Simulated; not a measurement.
SrMnSn: reading a single point

```
CELL_PARAMETERS angstrom
4.53252 0.02793 0.03389
0.02793 4.63561 -0.11247
0.05632 -0.18693 7.76669
ATOMIC_POSITIONS crystal
Mn 0.99583 0.00009 0.97801
Mn 0.51853 0.48842 0.00497
Sn 0.99117 0.48744 0.65693
Sn 0.51287 0.98365 0.36040
Sr 0.97846 0.49561 0.20147
Sr 0.49625 0.00589 0.80177
```

Single point with PBE, no spin polarisation. Cutoff 420 eV, PAW datasets, 4×4×3 (shifted by 0, 0, 0.5 steps) k mesh, fermi-dirac filling (width 0.0748 eV).

- Electronic structure: It is a metal, with about 17 states/eV a cell as the mean within 0.25 eV of the Fermi level, mostly Mn d (82 %).
- Formation energy: 1.22 eV an atom against the elements' usual phases (free molecules for gases, crystals otherwise, with no correction for O₂ or N₂), so at this geometry it isn't bound against them. Relaxing would lower it.
- Forces: The largest is on Sr5: 1.79 eV/Å, components (0.76, 0.05, 1.62). It makes 151° with the line to a nearest neighbour, Mn2 at 2.60 Å, pointing away from it.
- Stress: The pressure is -1.3 GPa (compression positive), so with the atoms held at these fractions the cell would first shrink; the forces are large, so a full relaxation may end otherwise. The principal stresses -4.2, -1.2, 1.5 GPa differ, so its shape would change too.
- Contacts: Mn–Sr at 2.60 Å: least valence density 0.26 e/Å³ and ELF 0.10 there. Sn–Sr at 3.26 Å: least valence density 0.13 e/Å³ and ELF 0.14 there. Sn–Mn at 3.36 Å: least valence density 0.15 e/Å³ and ELF 0.44 there. Both are smooth PAW fields, read partly inside the augmentation spheres.
- Charges: Bader charges in e: Sr +0.91 to +0.97, Mn -0.52, Sn -0.44 to -0.41. In the mean Sr gives up most and Mn takes most.

Origin: a strained cell with displaced atoms, so it need not be a known compound. Caveats: no spin polarisation, so a magnetic state may lie lower; the k mesh is coarse if the cell is a metal; atoms or cell far from equilibrium.

The run behind this (6 atoms in its input) took 63 s on 2 threads (processor not recorded). The program was a development build.
